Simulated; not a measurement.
# YHg in the CsCl-type structure

Computed with an electronic-structure code (plane waves, PAW, 420 eV cutoff): PBEsol, scalar-relativistic, no spin polarisation, 8×8×8 k-mesh, Gaussian smearing of 0.05 eV. The datasets are the program's generated set soft_2.

```yaml
crystal:
  lattice:
    - [3.66712, 0.00000, 0.00000]
    - [0.00000, 3.66712, 0.00000]
    - [0.00000, 0.00000, 3.66712]
  atoms:
    - { symbol: Y, position: [0.00000, 0.00000, 0.00000] }
    - { symbol: Hg, position: [0.50000, 0.50000, 0.50000] }
```

The start was a prototype's sites filled with these elements; the Crystallography Open Database holds the compound in this structure.

Cell and atoms are those of this level's equilibrium.

The cell has space group Pm-3m (read at 0.01 Å). In it the stress is 0.00, 0.00, 0.00, 0.00, 0.00, 0.00 GPa and the largest force component 0.000 eV/Å. Each change below starts from this cell, without further relaxation. Stress is in GPa, positive in compression, in the order xx, yy, zz, yz, xz, xy; energies are counted from the cell above and are free energies with the smearing's entropy, which match forces and stress in a metal.

Problem. What happens when atom 2 (Hg) is moved by 0.05 Å along z?

Solution. The energy changes by 3.0 meV per cell, and the force on it along the shift is -0.119 eV/Å (−F/u = 2.39 eV/Å²). Stress: 0.06, 0.06, 0.02, 0.00, 0.00, 0.00.
```tsv
atom	Fx (eV/Å)	Fy	Fz
Y1	0.000	0.000	0.119
Hg2	0.000	0.000	-0.119
```
In a harmonic crystal the energy would rise by −½F·u = ½ × 2.39 × 0.05² eV = 3.0 meV, which matches.

Problem. What stress follows from an engineering strain of 3 % in yy, atoms carried along?

Solution. -1.82, -2.58, -1.82, 0.00, 0.00, 0.00 GPa; the energy changes by 12.2 meV per cell.
The change of the stress over the strain gives a clamped-atom stiffness of about 86 GPa for this component, a secant value that lies under the elastic constant in tension and over it in compression, by several per cent for each per cent of strain.
In a harmonic crystal the energy would rise by V(½Cε² − σ₀ε), with σ₀ the stress of the unstrained cell, = 11.9 meV, which matches.

For elements this heavy, spin–orbit coupling would shift levels and gaps; it isn't included here.

Both distortions meet a restoring response, but the resistance to tetragonal shear is weak. Stretching along y produces -2.58 GPa on that axis and as much as -1.82 GPa on each transverse axis, and it is the small difference between them that measures this resistance. The cell therefore opposes a change of volume much more than a volume-conserving change of shape. This suggests largely non-directional metallic bonding, with some charge transfer from electropositive Y to Hg and Y d–Hg p mixing adding cohesion but little angular stiffness.

Both atoms sit at inversion centres, which a homogeneous strain preserves, so no internal relaxation follows and the clamped-atom stiffness of about 86 GPa is also the relaxed-atom value. The Hg shift is equivalent to a relative displacement of the two sublattices, and its positive force constant speaks against a zone-centre off-centring instability. Full dynamical and elastic stability remains open, since neither zone-boundary phonons nor the response to a yz-type shear was sampled.

Cost: 3 timed runs behind this (PBEsol single point; inputs of 2 atoms) needed 2.1 to 4.3 s of wall time each, on 4 threads (processor not recorded). The program was a development build.
